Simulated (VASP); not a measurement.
## A VASP 6.6.1 single-point calculation on BAs

INCAR

```
LREAL = .FALSE.
LASPH = .TRUE.
GGA = CA
NSW = 0
ISYM = 3
NBANDS = 11
LCHARG = .FALSE.
LWAVE = .FALSE.
NELM = 120
IBRION = -1
EDIFF = 1E-7
ISIF = 2
ISMEAR = -1
SIGMA = 0.02
PREC = Accurate
ENCUT = 520
```

KPOINTS

```
KPOINTS created by Atomic Simulation Environment
0
Gamma
8 8 8
0 0 0
```

POSCAR

```
B  As
 1.0000000000000000
    -0.0494000000000000    2.3109999999999999    2.2559999999999998
     2.2654000000000001    0.0098000000000000    2.1968000000000001
     2.2911000000000001    2.2776000000000001   -0.0160000000000000
 B   As
   1   1
Cartesian
  2.2155940100000002  2.3102367400000001  4.4252347199999997
  2.2482461499999999  2.2614999199999999  2.1752489599999998
```

The recommended LDA PAW datasets give the neutral cell 8 valence electrons.

Command

```
mpirun -np 1 vasp_std
```

Task: How does this run end, and what does it give?

Result: VASP stopped with an error.

OSZICAR

```
N       E                     dE             d eps       ncg     rms          rms(c)
DAV:   1     0.102317037545E+02    0.10232E+02   -0.38561E+03  5728   0.648E+02
DAV:   2    -0.108384867355E+02   -0.21070E+02   -0.20340E+02  7608   0.103E+02
DAV:   3    -0.114276980035E+02   -0.58921E+00   -0.58388E+00  6901   0.155E+01
DAV:   4    -0.114289969526E+02   -0.12989E-02   -0.12987E-02  6364   0.788E-01
DAV:   5    -0.114289979179E+02   -0.96537E-06   -0.96499E-06  6668   0.244E-02
```

Standard output (part)

```
POSCAR found type information on POSCAR B As
 POSCAR found :  2 types and       2 ions
 LDA part: xc-table for (Slater(with rela. corr.)+CA(PZ))
 , standard interpolation
 POSCAR, INCAR and KPOINTS ok, starting setup
 WAVECAR not read
 entering main loop
|                     _     ____    _    _    _____     _                     |
|                    | |   | |_) | | |  | | | |  __    | |                    |
|                    |_|   |  _ <  | |  | | | | |_ |   |_|                    |
|                     _    | |_) | | |__| | | |__| |    _                     |
|     internal error in CHECK_FULL_KPOINTS: KPOINTS_FULL not properly         |
|     initialised                                                             |
|     If you are not a developer, you should not encounter this problem.      |
|     Please submit a bug report.                                             |
```

Time and hardware: the VASP run behind this (2 atoms in its input) lasted 13 s of wall time on one MPI rank of Intel Xeon Platinum 8488C. The host was shared with other jobs, which can slow a run.
